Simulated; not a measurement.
Theory: DFT PBE, scalar-relativistic, plane waves, PAW. Settings: cutoff 420 eV, Γ-centred meshes spaced at most about 0.3 Å⁻¹, and about 0.25 Å⁻¹ or finer for metals (2π included), Gaussian smearing. No spin polarisation.

These are static total energies at zero pressure.

Compare these two cells of Hf6F, each relaxed at this level.

1.

```yaml
crystal:
  lattice:
    - [2.80944, 1.62203, 5.18166]
    - [-2.80944, 1.62203, 5.18166]
    - [0.00000, -3.24406, 5.18166]
  atoms:
    - { symbol: Hf, position: [0.25714, 0.91239, 0.56586] }
    - { symbol: Hf, position: [0.56586, 0.25714, 0.91239] }
    - { symbol: Hf, position: [0.91239, 0.56586, 0.25714] }
    - { symbol: Hf, position: [0.74286, 0.08761, 0.43414] }
    - { symbol: Hf, position: [0.43414, 0.74286, 0.08761] }
    - { symbol: Hf, position: [0.08761, 0.43414, 0.74286] }
    - { symbol: F, position: [0.00000, 0.00000, 0.00000] }
```

2.

```yaml
crystal:
  lattice:
    - [5.62088, 0.00000, 0.00000]
    - [-2.81044, 4.86782, 0.00000]
    - [0.00000, 0.00000, 10.35690]
  atoms:
    - { symbol: Hf, position: [0.66480, 0.67813, 0.61789] }
    - { symbol: Hf, position: [0.01333, 0.67813, 0.88211] }
    - { symbol: Hf, position: [0.01333, 0.33520, 0.61789] }
    - { symbol: Hf, position: [0.32187, 0.33520, 0.88211] }
    - { symbol: Hf, position: [0.66480, 0.98667, 0.88211] }
    - { symbol: Hf, position: [0.32187, 0.98667, 0.61789] }
    - { symbol: Hf, position: [0.33520, 0.01333, 0.11789] }
    - { symbol: Hf, position: [0.98667, 0.66480, 0.38211] }
    - { symbol: Hf, position: [0.67813, 0.01333, 0.38211] }
    - { symbol: Hf, position: [0.98667, 0.32187, 0.11789] }
    - { symbol: Hf, position: [0.33520, 0.32187, 0.38211] }
    - { symbol: Hf, position: [0.67813, 0.66480, 0.11789] }
    - { symbol: F, position: [0.66667, 0.33333, 0.75000] }
    - { symbol: F, position: [0.33333, 0.66667, 0.25000] }
```

Task: Which is lower in energy, and by how much?

Result: They are level within the accuracy (2 meV/atom apart, with cell 2 the lower in these runs). Cell 1 has space group R-3 (No. 148), 20.2 Å³/atom and no gap on its mesh; cell 2 has space group P-31c (No. 163), 20.2 Å³/atom and no gap. In cell 1, around Hf lie 1 F at 2.38 Å and 12 Hf at 3.06–3.36 Å; F is surrounded by 6 Hf at 2.38 Å. In cell 2, Hf is surrounded by 1 F at 2.38 Å and 12 Hf at 3.06–3.37 Å; around F lie 6 Hf at 2.38 Å. Both come from invented guesses. The lowest form computed isn't among them: it has space group P-31m (No. 162), 20.2 Å³/atom and lies 13 meV/atom below the best shown.

The k mesh leaves some 4 meV/atom of noise in the energy of each metallic cell. Spin–orbit coupling, which can matter for Hf, is left out. A magnetic state wasn't ruled out in cells without spin, among them R-3. Cells relaxed within their symmetry can be saddle points. Some candidate types were left out of the draw beforehand, so a known form may be missing.
